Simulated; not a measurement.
# What DFT gives for RhO2

```yaml
crystal:
  lattice:
    - [4.52002, 0.00000, 0.00000]
    - [0.00000, 4.52002, 0.00000]
    - [0.00000, 0.00000, 2.97124]
  atoms:
    - { symbol: Rh, position: [0.00000, 0.00000, 0.00000] }
    - { symbol: Rh, position: [0.50000, 0.50000, 0.50000] }
    - { symbol: O, position: [0.30400, 0.30400, 0.00000] }
    - { symbol: O, position: [0.69600, 0.69600, 0.00000] }
    - { symbol: O, position: [0.80400, 0.19600, 0.50000] }
    - { symbol: O, position: [0.19600, 0.80400, 0.50000] }
```

The numbers come from plane-wave PAW DFT: r2SCAN, with U_eff = 1.89 eV on Rh d (all-electron-ortho-atomic projectors), spin-orbit coupling, 500 eV, 4×4×6 Γ-centred k points, fermi-dirac occupations (width 0.0461 eV). Nothing was relaxed.

The state carries no moments; the state need not be the lowest.

**Charges.** Bader charges in e: Rh +1.71, O -0.86. In the mean Rh gives up most and O takes most.
**Stress.** The pressure is 9.8 GPa (compression positive), so with the atoms held at these fractions the cell would first expand. The principal stresses 4.3, 4.3, 20.9 GPa differ, so its shape would change too.
**Electronic structure.** It is a metal, with about 3.6 states/eV a cell as the mean within 0.25 eV of the Fermi level, mostly O p (55 %) and Rh d (44 %).
**Forces.** The largest is on O5 (and as large on other atoms): 0.23 eV/Å, components (-0.17, 0.17, 0.00). It makes 0° with the line to a nearest neighbour, Rh2 at 1.94 Å, pointing towards it.

Origin: a known structure type with other elements, at an estimated volume, so it need not be a known compound. Caveats: started without moments under time reversal, so no moment could form; the k mesh is coarse if the cell is a metal.

Timing: the run behind this (6 atoms in its input) took 39 s (wall time) on 2 threads (processor not recorded). The program was a development build.
